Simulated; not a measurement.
Two free-standing sheets computed with an electronic-structure code: LiF (honeycomb monolayer, relaxed with r2SCAN, a = 3.086 Å); ZrO2 (2H monolayer, relaxed with r2SCAN, a = 3.131 Å). Levels count from the vacuum; they are Kohn-Sham or hybrid levels of free sheets, without interface dipoles, strain from stacking or quasiparticle shifts. Simulated, non-magnetic, generated structures, which need not be known phases.

```csv
level,LiF valence top (eV),LiF conduction bottom (eV),ZrO2 valence top (eV),ZrO2 conduction bottom (eV)
PBE,-7.90,-1.10,-8.06,-6.34
r2SCAN,-8.36,-0.65,-8.48,-6.35
HSE06,-9.46,-0.81,-9.30,-6.14
PBE0,-9.87,-0.54,-9.70,-5.79
```

Problem. Work out the band offsets of the pair with HSE06.

Solution. Valence offset: -9.30 − (-9.46) = 0.16 eV, with ZrO2 on top. Conduction offset: |-0.81 − (-6.14)| = 5.33 eV, with ZrO2 lower.

Problem. Which type of alignment is that, and where do carriers collect?

Solution. Type I: both edges of ZrO2 lie inside the gap of LiF, so electrons and holes collect in ZrO2. The levels disagree: PBE type II, r2SCAN type II, HSE06 type I, PBE0 type I.

Problem. What is the lattice mismatch?

Solution. (3.131 − 3.086)/3.086 = +1.5 %, small enough for a commensurate stack with little strain.

Problem. Do the edges of ZrO2 straddle the water redox levels at pH 0, −4.44 and −5.67 eV?

Solution. The conduction bottom, -6.14 eV, lies 1.70 eV below H⁺/H₂, and the valence top, -9.30 eV, 3.63 eV below O₂/H₂O: no.

Where an edge lies off the special points, it is a point of the mesh or the k point where a search put PBE's edge or least direct gap, reused for the other functionals, whose own edges may lie a little apart; PBE's own value is read along its path and can be a few hundredths of an eV high.

The meshes of the hybrids are coarse, so their gaps aren't converged to the digits shown.

Timing: 12 timed runs behind this (inputs of 2 to 3 atoms) took 2.5 to 25 s of wall time each (median 9.7 s), on 2 threads of AMD EPYC 7R13 (Zen 3), plus one NVIDIA H100 GPU for 8 of the runs. Of these: PBE band structure (2 runs), 2.5 to 4.8 s each on 2 threads; r2SCAN relaxation (2 runs), 7.5 to 12 s each on one NVIDIA H100 GPU, with 2 threads; PBE relaxation (2 runs), 7.7 to 20 s each on one NVIDIA H100 GPU, with 2 threads; PBE0 single point (2 runs), 21 to 23 s each on one NVIDIA H100 GPU, with 2 threads. This isn't a like-for-like benchmark. The hosts were shared, and the program was a development build.
